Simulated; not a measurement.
Method: DFT PBE, scalar-relativistic, plane waves, PAW. All cells share a 420 eV cutoff and Γ-centred k meshes spaced at most about 0.3 Å⁻¹ (about 0.25 or finer for metals, 2π included). No spin polarisation.

All energies are static (0 K, no zero-point motion).

Problem. Which of these relaxed structures of Nb₂WS₂ is the lowest in energy?
A.

```
Nb W S
1.0
    -1.66465    1.66465    8.50061
     1.66465   -1.66465    8.50061
     1.66465    1.66465   -8.50061
Nb W S
2 1 2
Direct
  0.40897 0.40897 0.00000
  0.59103 0.59103 0.00000
  0.00000 0.00000 0.00000
  0.15248 0.15248 0.00000
  0.84752 0.84752 0.00000
```

B.

```
Nb W S
1.0
     3.21984    0.00000    0.00000
    -1.60992    2.78847    0.00000
     0.00000    0.00000   10.89851
Nb W S
2 1 2
Cartesian
  0.0000 1.8590 2.0959
  1.6099 0.9295 8.8026
  0.0000 0.0000 0.0000
  1.6099 0.9295 3.7004
  0.0000 1.8590 7.1981
```

C.

```
Nb W S
1.0
     6.73889    0.00000    0.00000
     0.00000    6.73889    0.00000
     0.00000    0.00000    3.30014
Nb W S
4 2 4
Direct
  0.15224 0.65224 0.50000
  0.84776 0.34775 0.50000
  0.34775 0.15224 0.50000
  0.65224 0.84776 0.50000
  0.00000 0.00000 0.00000
  0.50000 0.50000 0.00000
  0.34672 0.84672 0.00000
  0.65328 0.15328 0.00000
  0.15328 0.34672 0.00000
  0.84672 0.65328 0.00000
```

Solution. A. The next of these, B, lies 154 meV/atom higher. Forms: A I4/mmm; B P-3m1; C P4/mbm. Counting S atoms around Nb and W (those within 1.25 times the shortest such distance or 1.15 times the sum of covalent radii, 1.27 where that leaves under three; the shortest distance is added where it exceeds 1.18 times the sum of covalent radii): A has Nb 4, W 2; B has Nb 3, W 6 from 4.1 Å; C has Nb 6, W 4. All come from invented guesses.

Spin–orbit coupling, which can matter for W, is left out. Cells relaxed within their symmetry can be saddle points. Some types were kept out of the candidates beforehand, so the set may lack a known form.
